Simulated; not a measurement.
Theory: DFT PBE, scalar-relativistic, plane waves, PAW. Settings: cutoff 420 eV, Γ-centred meshes spaced at most about 0.3 Å⁻¹ (2π included), Gaussian smearing. Spin is collinear.

These are static total energies at zero pressure.

Two forms of CaIrC4N4 were relaxed alike.

1. (parallel moments up to 0.8 μB)

```
Ca Ir C N
1.0
     6.34071    0.00000    0.00000
     0.00000    6.34071    0.00000
     0.00000    0.00000    6.34071
Ca Ir C N
1 1 4 4
Direct
  0.50000 0.50000 0.50000
  0.00000 0.00000 0.00000
  0.17934 0.17934 0.17934
  0.17934 0.82066 0.82066
  0.82066 0.17934 0.82066
  0.82066 0.82066 0.17934
  0.28656 0.28656 0.28656
  0.28656 0.71344 0.71344
  0.71344 0.28656 0.71344
  0.71344 0.71344 0.28656
```

2. (parallel moments up to 0.5 μB)

```
Ca Ir C N
1.0
     7.82201    0.00000    0.00000
     0.00000    7.82201    0.00000
     0.00000    0.00000    6.57585
Ca Ir C N
1 1 4 4
Direct
  0.50000 0.50000 0.00000
  0.00000 0.00000 0.00000
  0.18083 0.81917 0.00000
  0.81917 0.18083 0.00000
  0.18083 0.18083 0.00000
  0.81917 0.81917 0.00000
  0.28671 0.71329 0.00000
  0.71329 0.28671 0.00000
  0.28671 0.28671 0.00000
  0.71329 0.71329 0.00000
```

Question: Which would you expect to be lower, and how large is the difference?

Answer: Cell 2 is lower, by 131 meV/atom. Cell 1 has space group P-43m (No. 215), 25.5 Å³/atom and a gap of 0.72 eV on its mesh; cell 2 has space group P4/mmm (No. 123), 40.2 Å³/atom and a gap of 0.44 eV. The shortest distance is 1.18 Å (C–N) in cell 1 and 1.17 Å (C–N) in cell 2. Even the lower one lies +0.03 eV/atom against the reference forms of the elements (uncorrected), a margin that errors in the energy of the gaseous reference can exceed. In cell 1, Ca has 4 N at 2.34 Å; Ir has 4 C at 1.97 Å; C has 1 N at 1.18 Å and 1 Ir at 1.97 Å; around N lie 1 C at 1.18 Å and 1 Ca at 2.34 Å. In cell 2, Ca is surrounded by 4 N at 2.36 Å; Ir is surrounded by 4 C at 2.00 Å; C is surrounded by 1 N at 1.17 Å and 1 Ir at 2.00 Å; N has 1 C at 1.17 Å and 1 Ca at 2.36 Å. Both come from invented guesses.

No dispersion correction is applied, so the spacing and binding between layers, chains or molecules are poorly described (P4/mmm), and this can change margins and order among such cells. These runs have no spin–orbit coupling, which can matter for Ir. Kohn–Sham gaps at this level usually fall short of measured ones. The magnetic state reached may not be the lowest. Cells relaxed within their symmetry can be saddle points. Some candidate types were left out of the draw beforehand, so a known form may be missing.
